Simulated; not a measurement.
**Al11NiN12: converged, but where?**

We look at Al11NiN12: a small unrelaxed cell with one substitutional d or f atom, with 24 atoms per cell. One Al of COD entry 1523095 is replaced by Ni, with no charge compensation. Forces or pressure are large, so the cell is far from its computed equilibrium.

These are results of DFT, PBE+U, PAW, plane waves, scalar-relativistic, not measurements.

```yaml
crystal:
  lattice:
    - [0.0, 3.956, 3.956]
    - [5.934, 0.0, 5.934]
    - [3.956, 3.956, 0.0]
  atoms:
    - { symbol: "N", position: [0.25, 0.16666667, 0.25] }
    - { symbol: "N", position: [0.25, 0.16666667, 0.75] }
    - { symbol: "N", position: [0.25, 0.5, 0.25] }
    - { symbol: "N", position: [0.25, 0.5, 0.75] }
    - { symbol: "N", position: [0.25, 0.83333333, 0.25] }
    - { symbol: "N", position: [0.25, 0.83333333, 0.75] }
    - { symbol: "N", position: [0.75, 0.16666667, 0.25] }
    - { symbol: "N", position: [0.75, 0.16666667, 0.75] }
    - { symbol: "N", position: [0.75, 0.5, 0.25] }
    - { symbol: "N", position: [0.75, 0.5, 0.75] }
    - { symbol: "N", position: [0.75, 0.83333333, 0.25] }
    - { symbol: "N", position: [0.75, 0.83333333, 0.75] }
    - { symbol: Al, position: [0.0, 0.0, 0.0] }
    - { symbol: Al, position: [0.0, 0.0, 0.5] }
    - { symbol: Al, position: [0.0, 0.33333333, 0.0] }
    - { symbol: Al, position: [0.0, 0.33333333, 0.5] }
    - { symbol: Al, position: [0.0, 0.66666667, 0.0] }
    - { symbol: Ni, position: [0.0, 0.66666667, 0.5], spin: 2.0 }
    - { symbol: Al, position: [0.5, 0.0, 0.0] }
    - { symbol: Al, position: [0.5, 0.0, 0.5] }
    - { symbol: Al, position: [0.5, 0.33333333, 0.0] }
    - { symbol: Al, position: [0.5, 0.33333333, 0.5] }
    - { symbol: Al, position: [0.5, 0.66666667, 0.0] }
    - { symbol: Al, position: [0.5, 0.66666667, 0.5] }
  symmetry: { detect: false, time_reversal: true }
magnetization:
  spin_polarized: true
hamiltonian:
  xc: pbe
  pseudopotentials: { kind: paw }
  hubbard:
    sites:
      - { site: 17, l: d, u_eff: 5.6, starting_ns: [{ spin: up, occupation_matrix: s17up }, { spin: down, occupation_matrix: s17down }] }
    occupation_matrices:
      s17up:
        matrix:
          - [0.999999, 0.0, 0.0, 0.0, 0.0]
          - [0.0, 0.999999, 0.0, 0.0, 0.0]
          - [0.0, 0.0, 0.999999, 0.0, 0.0]
          - [0.0, 0.0, 0.0, 0.999999, 0.0]
          - [0.0, 0.0, 0.0, 0.0, 0.999999]
      s17down:
        matrix:
          - [0.999999, 0.0, 0.0, 0.0, 0.0]
          - [0.0, 0.999999, 0.0, 0.0, 0.0]
          - [0.0, 0.0, 1.0e-06, 0.0, 0.0]
          - [0.0, 0.0, 0.0, 1.0e-06, 0.0]
          - [0.0, 0.0, 0.0, 0.0, 0.999999]
basis:
  ecutwfc: 420
kpoints:
  mp_grid: { grid: [2, 1, 2] }
scf:
  occupations: { method: fermi_dirac, width: 0.02 }
  lower_state_search: "off"
  max_iter: 200
output:
  forces: true
  stress: true
```

Launched as:
```sh
dft run input.yaml --threads 4 --pin off --max-ram 9216MiB --backend cpu --events-out ev --progress --plain --runs-dir out
```

Wall time and machine: 10 s on 4 threads of Arm Neoverse V1 (shared host), peak memory 0.66 GiB.

The end of the output:

```
SCF converged after 42 iterations
Magnetization: 2.9985 μB (56.9993 up, 54.0007 down)
Absolute magnetization: 3.0709 μB (∫|ρ↑−ρ↓|, with the PAW one-centre terms)
Spin contamination: 0.0043 ħ² per cell (⟨S²⟩ above its minimum at these occupations)
Per-site moments (μB) at R_I (Å): [(0.0231, 0.8159), (0.0155, 0.8159), (0.1037, 0.8159), (0.1423, 0.8159), (0.1462, 0.8159), (0.0101, 0.8159), (0.0155, 0.8159), (0.0231, 0.8159), (0.0101, 0.8159), (0.1462, 0.8159), (0.1423, 0.8159), (0.1037, 0.8159), (0.0015, 0.8159), (0.0003, 0.8159), (0.0015, 0.8159), (0.0003, 0.8159), (-0.0004, 0.8159), (1.8135, 0.8159), (0.0193, 0.8159), (-2.8434e-5, 0.8159), (0.0193, 0.8159), (-2.8418e-5, 0.8159), (-7.5876e-5, 0.8159), (0.0030, 0.8159)]
Free energy (F): -16379.062035 eV
Harris-Foulkes:  -16379.062035 eV  (|F-HF|=3.72e-9)
Internal energy: -16379.061826 eV  (E = F + TS)
E sigma→0 (E₀):  -16379.061931 eV
Entropy (-TS):   -0.000210 eV (-0.009 meV/atom)
Fermi energy:    13.325265 eV
--- Specified on-site occupations, and those of the state reported ---
  electrons in the specified blocks: 8.0000 specified, 8.1607 found
  site 17 (l=d) ↓: largest change of an orbital's occupation 0.4695; electrons 3.0000 specified, 3.1866 found; spectral distance 0.5926
  site 17 (l=d) ↑: largest change of an orbital's occupation 0.0064; electrons 5.0000 specified, 4.9741 found; spectral distance 0.0119
--- Forces (eV/Å), atoms counted from 1 ---
  atom   1  N     -0.05715379    -0.02685121    -0.00299621
  atom   2  N      0.06227356     0.03115631    -0.07225322
  atom   3  N     -1.61877912     0.04157953    -0.08887376
  atom   4  N     -0.05140700     1.16071940    -0.00453089
  atom   5  N      0.10884361    -0.00591930     1.19239133
  atom   6  N     -0.03420847    -0.03554750     0.05515301
  atom   7  N     -0.06227629    -0.03115550     0.07224977
  atom   8  N      0.05715082     0.02685459     0.00299380
  atom   9  N      0.03420975     0.03554753    -0.05514937
  atom  10  N     -0.10884226     0.00591555    -1.19239459
  atom  11  N      0.05140845    -1.16073314     0.00452918
  atom  12  N      1.61878381    -0.04157980     0.08887368
  atom  13  Al    -0.03498885     0.10725902    -0.07971418
  atom  14  Al    -0.13188499     0.03349120    -0.30063484
  atom  15  Al     0.03499146    -0.10726502     0.07970349
  atom  16  Al     0.13189092    -0.03349341     0.30063267
  atom  17  Al     0.00001029    -0.00000268    -0.00000353
  atom  18  Ni     0.00000111     0.00000066    -0.00000054
  atom  19  Al    -0.11767322    -0.13533801     0.12896225
  atom  20  Al    -0.09345674     0.28293374    -0.03638062
  atom  21  Al     0.11766996     0.13535226    -0.12895440
  atom  22  Al     0.09344616    -0.28293000     0.03638293
  atom  23  Al    -0.00000738     0.00000230     0.00000367
  atom  24  Al    -0.00000299     0.00000774     0.00001225
--- Stress (GPa, compression-positive) ---
       31.343020       0.121588       1.246784
        0.121664      26.917680       0.453038
        1.246794       0.453089      30.104454
  P = ⅓ Tr σ = 29.4551 GPa (294.551 kbar)
```

The mesh is coarse, so energy differences (and at times their sign) aren't converged.

A static U favours moments and orbital order; the result depends on U and need not be the measured state. With one magnetic atom in the cell its copies can only be parallel; orders in a larger cell may lie lower.

Site moments are taken inside atomic spheres and don't add up to the total.

Eigenvalues of the Hubbard occupation matrices: Ni18 up 0.99 0.99 0.99 0.99 1.00, down 0.15 0.43 0.62 0.99 0.99.

Q: Has the SCF ended in the lowest solution? If not, by how much is it too high?

A: No, on this mesh. A state 63.0 meV/atom (1.512 eV per cell) lower exists in this cell: spin-polarised, site moments Ni18 1.10 μB, total 1.00 μB per cell, no gap on the k-mesh. It was reached from: usual moment, default search for lower states [Ni18 2.00 μB]; the moments in brackets, symmetry off, plain SCF [Ni18 2.00 μB]. Its occupation eigenvalues are Ni18 up 0.86 0.91 0.99 0.99 0.99, down 0.32 0.36 0.99 0.99 0.99. The wrong state matters: the pressure is 27.3 GPa there against 29.5 GPa here, and forces differ by up to 0.93 eV/Å (largest force 1.11 there, 1.62 eV/Å here). The order of the states may change once the cell relaxes. Orders that need a larger cell or non-collinear spins weren't tried.
